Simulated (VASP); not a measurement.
# GaP in VASP: work function with LDA

Aim: the work function of GaP with LDA.

All numbers are computed with VASP 6.6.1; they aren't measurements. Logs are shortened: lines on timing, memory, paths and dates and some standing lists are left out, and cuts for length are marked.

## 1. The structure

The cell holds a slab with vacuum, 12 atoms: a = 3.814 Å, b = 5.393 Å, c = 30.208 Å, α = 90.00°, β = 90.00°, γ = 90.00°.

The cell was built by a generator and needn't be a form met in nature.

## 2. Work function, LDA

The input, INCAR:

```
SYSTEM = GaP
  ALGO = Normal
  DIPOL = 0.5 0.5 0.500
  EDIFF = 1E-7
  ENCUT = 520
  IDIPOL = 3
  ISIF = 2
  ISMEAR = 0
  KPAR = 4
  LASPH = .True.
  LCHARG = .True.
  LDIPOL = .True.
  LREAL = .False.
  LVACPOTAV = .True.
  LVHAR = .True.
  LWAVE = .False.
  NELM = 60
  PREC = Accurate
  SIGMA = 0.05
```

The input, KPOINTS:

```
k-points
0
Gamma
  9 6 1
  0 0 0
```

The input, POSCAR:

```
GaP                                     
1.0
    3.8135683000      0.0000000000      0.0000000000
    0.0000000000      5.3932000000      0.0000000000
    0.0000000000      0.0000000000     30.2084777900
  Ga              P             
     6     6
Direct
     0.0000000000000000    0.0546432356628522    0.3560911465787223
     0.5000000000000000    0.4810670074390638    0.4024451493577090
     0.0000000000000000    0.9843318304480478    0.4695646159428227
     0.5000000000000000    0.4843318304480481    0.5304353840571772
     0.0000000000000000    0.9810670074390635    0.5975515606422891
     0.5000000000000000    0.5546432356628523    0.6439088534212778
     0.5000000000000000    0.2623778864383670    0.3351454055605202
     0.0000000000000000    0.7313990317621233    0.4059225769913689
     0.5000000000000000    0.2361810082495457    0.4672484018856206
     0.0000000000000000    0.7361810082495456    0.5327515981143793
     0.5000000000000000    0.2313990317621232    0.5940741330086291
     0.0000000000000000    0.7623778864383669    0.6648545944394798
```

Potentials or basis: VASP PAW LDA potentials, release 64 (Ga_d, P).

The run is started by

```sh
$ cat potpaw_LDA.64/Ga_d/POTCAR potpaw_LDA.64/P/POTCAR > POTCAR
$ mpirun -np 4 vasp_std > vasp.out
```

OUTCAR:

```text
SYSTEM = GaP
   EDIFF = 1E-7
   ENCUT = 520
   ISIF = 2
   ISMEAR = 0
   LASPH = .True.
   LREAL = .False.
   NELM = 60
   PREC = Accurate

 ion  position               nearest neighbor table
   1  0.000  0.055  0.356-   7 2.30   7 2.30   8 2.30
   2  0.500  0.481  0.402-   8 2.34   8 2.34   7 2.35   9 2.36
   3  0.000  0.984  0.470-  10 2.33   9 2.34   9 2.34   8 2.36
   4  0.500  0.484  0.530-   9 2.33  10 2.34  10 2.34  11 2.36
   5  0.000  0.981  0.598-  11 2.34  11 2.34  12 2.35  10 2.36
   6  0.500  0.555  0.644-  12 2.30  12 2.30  11 2.30
   7  0.500  0.262  0.335-   1 2.30   1 2.30   2 2.35
   8  0.000  0.731  0.406-   1 2.30   2 2.34   2 2.34   3 2.36
   9  0.500  0.236  0.467-   4 2.33   3 2.34   3 2.34   2 2.36
  10  0.000  0.736  0.533-   3 2.33   4 2.34   4 2.34   5 2.36
  11  0.500  0.231  0.594-   6 2.30   5 2.34   5 2.34   4 2.36
  12  0.000  0.762  0.665-   6 2.30   6 2.30   5 2.35

  LATTYP: Found a simple orthorhombic cell.
 ALAT       =     3.8135683000
 B/A-ratio  =     1.4142135595
 C/A-ratio  =     7.9213155275

  Lattice vectors:

 A1 = (   3.8135683000,   0.0000000000,   0.0000000000)
 A2 = (   0.0000000000,   5.3932000000,   0.0000000000)
 A3 = (   0.0000000000,   0.0000000000,  30.2084777900)

Analysis of symmetry for initial positions (statically):
=====================================================================
 Subroutine PRICEL returns:
 Original cell was already a primitive cell.

 Routine SETGRP: Setting up the symmetry group for a
 simple orthorhombic supercell.

 Subroutine GETGRP returns: Found  4 space group operations
 (whereof  2 operations were pure point group operations)
 out of a pool of  8 trial point group operations.

The static configuration has the point symmetry C_1h.
 The point group associated with its full space group is C_2v.

Analysis of symmetry for dynamics (positions and initial velocities):
=====================================================================
 Subroutine PRICEL returns:
 Original cell was already a primitive cell.

 Routine SETGRP: Setting up the symmetry group for a
 simple orthorhombic supercell.

 Subroutine GETGRP returns: Found  4 space group operations
 (whereof  2 operations were pure point group operations)
 out of a pool of  8 trial point group operations.

The dynamic configuration has the point symmetry C_1h.
 The point group associated with its full space group is C_2v.

 Subroutine INISYM returns: Found  4 space group operations
 (whereof  2 operations are pure point group operations),
 and found     1 'primitive' translations

----------------------------------------------------------------------------------------

                                     Primitive cell

  volume of cell :     621.3079

  direct lattice vectors                    reciprocal lattice vectors
     3.813568300  0.000000000  0.000000000     0.262221605  0.000000000  0.000000000
     0.000000000  5.393200000  0.000000000     0.000000000  0.185418675  0.000000000
     0.000000000  0.000000000 30.208477790     0.000000000  0.000000000  0.033103290

  length of vectors
     3.813568300  5.393200000 30.208477790     0.262221605  0.185418675  0.033103290

  position of ions in fractional coordinates (direct lattice)
     0.000000000  0.054643236  0.356091147
     0.500000000  0.481067007  0.402445149
     0.000000000  0.984331830  0.469564616
     0.500000000  0.484331830  0.530435384
     0.000000000  0.981067007  0.597551561
     0.500000000  0.554643236  0.643908853
     0.500000000  0.262377886  0.335145406
     0.000000000  0.731399032  0.405922577
     0.500000000  0.236181008  0.467248402
     0.000000000  0.736181008  0.532751598
     0.500000000  0.231399032  0.594074133
     0.000000000  0.762377886  0.664854594

  ion indices of the primitive-cell ions
   primitive index   ion index
                 1           1
                 2           2
                 3           3
                 4           4
                 5           5
                 6           6
                 7           7
                 8           8
                 9           9
                10          10
                11          11
                12          12

----------------------------------------------------------------------------------------

 KPOINTS: k-points

Automatic generation of k-mesh.
 Grid dimensions read from file:
 generate k-points for:    9    6    1

 Generating k-lattice:

  Cartesian coordinates                     Fractional coordinates (reciprocal lattice)
     0.029135734  0.000000000  0.000000000     0.111111111  0.000000000  0.000000000
     0.000000000  0.030903113  0.000000000     0.000000000  0.166666667  0.000000000
     0.000000000  0.000000000  0.033103290     0.000000000  0.000000000  1.000000000

  Length of vectors
     0.029135734  0.030903113  0.033103290

  Shift w.r.t. Gamma in fractional coordinates (k-lattice)
     0.000000000  0.000000000  0.000000000

 Subroutine IBZKPT returns following result:
 ===========================================

 Found     20 irreducible k-points:

 Following reciprocal coordinates:
            Coordinates               Weight
  0.000000  0.000000  0.000000      1.000000
  0.111111  0.000000  0.000000      2.000000
  0.222222  0.000000  0.000000      2.000000
  0.333333  0.000000  0.000000      2.000000
  0.444444  0.000000  0.000000      2.000000
  0.000000  0.166667  0.000000      2.000000
[... 12 lines left out ...]
  0.333333  0.500000  0.000000      2.000000
  0.444444  0.500000  0.000000      2.000000
   k-points           NKPTS =     20   k-points in BZ     NKDIM =     20   number of bands    NBANDS=     64
   number of dos      NEDOS =    301   number of ions     NIONS =     12
   total plane-waves  NPLWV = 268800
   dimension x,y,z NGX =    28 NGY =   40 NGZ =  240
   dimension x,y,z NGXF=    56 NGYF=   80 NGZF=  480
   ions per type =               6   6
   NGX,Y,Z   is equivalent  to a cutoff of  12.21, 12.33, 13.21 a.u.
   NGXF,Y,Z  is equivalent  to a cutoff of  24.41, 24.66, 26.42 a.u.
 SYSTEM =  GaP
   PREC   = accura    normal or accurate (medium, high low for compatibility)
   ISTART =      0    job   : 0-new  1-cont  2-samecut
   ICHARG =      2    charge: 1-file 2-atom 10-const
   ISPIN  =      1    spin polarized calculation?
   LNONCOLLINEAR =      F non collinear calculations
   LSORBIT =      F    spin-orbit coupling
   LASPH  =      T    aspherical Exc in radial PAW
   ENCUT  =  520.0 eV  38.22 Ry    6.18 a.u.   7.09 10.03 56.17*2*pi/ulx,y,z
   NELM   =     60;   NELMIN=  2; NELMDL= -5     # of ELM steps
   EDIFF  = 0.1E-06   stopping-criterion for ELM
   LREAL  =      F    real-space projection
   EDIFFG = 0.1E-05   stopping-criterion for IOM
   NSW    =      0    number of steps for IOM
   IBRION =     -1    ionic relax: 0-MD 1-quasi-New 2-CG
   NFREE  =      0    steps in history (QN), initial steepest desc. (CG)
   ISIF   =      2    stress and relaxation
   ISYM   =      2    0-nonsym 1-usesym 2-fastsym
   POTIM  = 0.5000    time-step for ionic-motion
   TEBEG  =    0.0;   TEEND  =   0.0 temperature during run
   PSTRESS=    0.0 pullay stress
   NELECT =     108.0000    total number of electrons
   NUPDOWN=      -1.0000    fix difference up-down
   EMIN   =  10.00;   EMAX   =-10.00  energy-range for DOS
   EFERMI =   0.00;   METHOD = LEGACY
   ISMEAR =     0;   SIGMA  =   0.05  broadening in eV -4-tet -1-fermi 0-gaus
   EFERMI_NEDOS =   21; number of points for ismear=-14 and -15
   IALGO  =     38    algorithm
   IMIX   =      4    mixing-type and parameters
     AMIX     =   0.40;   BMIX     =  1.00
     AMIX_MAG =   1.60;   BMIX_MAG =  1.00
  volume/ion in A,a.u.               =      51.78       349.40
  Fermi-wavevector in a.u.,A,eV,Ry     =   0.913651  1.726551 11.357580  0.834759
  Thomas-Fermi vector in A             =   2.038187
   LORBIT       =      0    0 simple, 1 ext, 2 COOP (PROOUT), +10 PAW based schemes
   GGA     = CA    functional components
   LHFCALC =     F    Hartree Fock is set to
   AEXX    =    0.0000 exact exchange contribution
   IVDW    =     0    specifies the selected vdW correction
   LEPSILON=     F    determine dielectric tensor
   LRPA    =     F    only Hartree local field effects (RPA)
 non-spin polarized calculation
 Gauss-broadening in eV      SIGMA  =   0.05
  energy-cutoff  :      520.00
  volume of cell :      621.31
 maximum number of plane-waves:     16799
   NGX = 15   NGY = 21   NGZ =113

 number of electron     108.0000018 magnetization

 dipolmoment           0.000000      0.000000      0.001006 electrons x Angstroem

 Free energy of the ion-electron system (eV)
  ---------------------------------------------------
  ext. energy  EPLUGINS =         0.00000000
  ---------------------------------------------------
  free energy    TOTEN  =       -60.14810003 eV

  energy without entropy =      -60.14810003  energy(sigma->0) =      -60.14810003

 E-fermi :  -1.3630     XC(G=0):  -4.4126

 val. band max:       -1.5751259854   @ k =   0.0000   0.0000   0.0000
 cond. band min:      -0.6392437618   @ k =   0.4444   0.0000   0.0000
 fundamental gap:      0.9358822236
 Fermi energy:        -1.3629600785

 k-point     1 :       0.0000    0.0000    0.0000
  band No.  band energies     occupation
      1     -16.5058      2.00000
      2     -16.4981      2.00000
      3     -16.4298      2.00000
      4     -16.4194      2.00000
      5     -16.3855      2.00000
      6     -16.3742      2.00000
[... 56 lines left out ...]
     63       2.3722      0.00000
     64       2.4513      0.00000

 k-point     2 :       0.1111    0.0000    0.0000
  band No.  band energies     occupation
      1     -16.5038      2.00000
      2     -16.4961      2.00000
      3     -16.4275      2.00000
      4     -16.4182      2.00000
      5     -16.3858      2.00000
      6     -16.3736      2.00000
[... 56 lines left out ...]
     63       2.2186      0.00000
     64       2.6190      0.00000

 k-point     3 :       0.2222    0.0000    0.0000
  band No.  band energies     occupation
      1     -16.4999      2.00000
      2     -16.4924      2.00000
      3     -16.4224      2.00000
      4     -16.4148      2.00000
      5     -16.3904      2.00000
      6     -16.3784      2.00000
[... 1128 lines left out ...]
     63       3.0865      0.00000
     64       3.0886      0.00000

 k-point    20 :       0.4444    0.5000    0.0000
  band No.  band energies     occupation
      1     -16.4836      2.00000
      2     -16.4761      2.00000
      3     -16.4177      2.00000
      4     -16.4102      2.00000
      5     -16.3964      2.00000
      6     -16.3906      2.00000
[... 56 lines left out ...]
     63       2.9748      0.00000
     64       2.9758      0.00000

------------------------ aborting loop because EDIFF is reached ----------------------------------------

  FORCE on cell =-STRESS in cart. coord.  units (eV):
  Direction    XX          YY          ZZ          XY          YZ          ZX
  --------------------------------------------------------------------------------------
  -------------------------------------------------------------------------------------
  Total       -2.4873106     -1.0355561     -0.1762289      0.0000000      0.0000000      0.0000000
  in kB       -6.4140702     -2.6704061     -0.4544445      0.0000000      0.0000000      0.0000000
  external PRESSURE =      -3.1796403 kB  Pullay stress =       0.0000000 kB

 VOLUME and BASIS-vectors are now :
 -----------------------------------------------------------------------------
  energy-cutoff  :      520.00
  volume of cell :      621.31
      direct lattice vectors                 reciprocal lattice vectors
     3.813568300  0.000000000  0.000000000     0.262221605  0.000000000  0.000000000
     0.000000000  5.393200000  0.000000000     0.000000000  0.185418675  0.000000000
     0.000000000  0.000000000 30.208477790     0.000000000  0.000000000  0.033103290

 POSITION                                       TOTAL-FORCE (eV/Angst)
 -----------------------------------------------------------------------------------
      0.00000      0.29470     10.75697         0.000000     -0.000704      0.003526
      1.90678      2.59449     12.15726         0.000000      0.012777      0.002725
      0.00000      5.30870     14.18483         0.000000      0.002963      0.006916
      1.90678      2.61210     16.02365         0.000000      0.002963     -0.006916
      0.00000      5.29109     18.05112         0.000000      0.012777     -0.002725
      1.90678      2.99130     19.45151         0.000000     -0.000704     -0.003526
      1.90678      1.41506     10.12423         0.000000     -0.010666      0.010896
      0.00000      3.94458     12.26230         0.000000     -0.003797     -0.008661
      1.90678      1.27377     14.11486         0.000000     -0.000572      0.014757
      0.00000      3.97037     16.09361         0.000000     -0.000572     -0.014757
      1.90678      1.24798     17.94608         0.000000     -0.003797      0.008661
      0.00000      4.11166     20.08425         0.000000     -0.010666     -0.010896
 -----------------------------------------------------------------------------------
    total drift:                                0.000000     -0.000798      0.143463

  FREE ENERGIE OF THE ION-ELECTRON SYSTEM (eV)
  ---------------------------------------------------
  free  energy   TOTEN  =       -60.1481000315 eV

  energy  without entropy=      -60.1481000315  energy(sigma->0) =      -60.14810003

 vacuum level on the upper side and lower side of the slab         3.887         3.878
```

Wall time 6.4 min (4 MPI ranks of Intel Xeon Platinum 8488C (Sapphire Rapids), shared host); peak memory 0.81 GiB.

Results:

| Item | Value |
| --- | --- |
| Free energy | -60.1481 eV |
| Largest force | 0.015 eV/Å |
| Band gap on the k mesh | 0.94 eV, indirect (least direct gap 1.59 eV) |
| Ionisation potential of the upper face | 5.46 eV |

Forces in eV/Å, atoms in the order of the input:
```
Ga   0.000 -0.001  0.004
Ga   0.000  0.013  0.003
Ga   0.000  0.003  0.007
Ga   0.000  0.003 -0.007
Ga   0.000  0.013 -0.003
Ga   0.000 -0.001 -0.004
P    0.000 -0.011  0.011
P    0.000 -0.004 -0.009
P    0.000 -0.001  0.015
P    0.000 -0.001 -0.015
P    0.000 -0.004  0.009
P    0.000 -0.011 -0.011
```
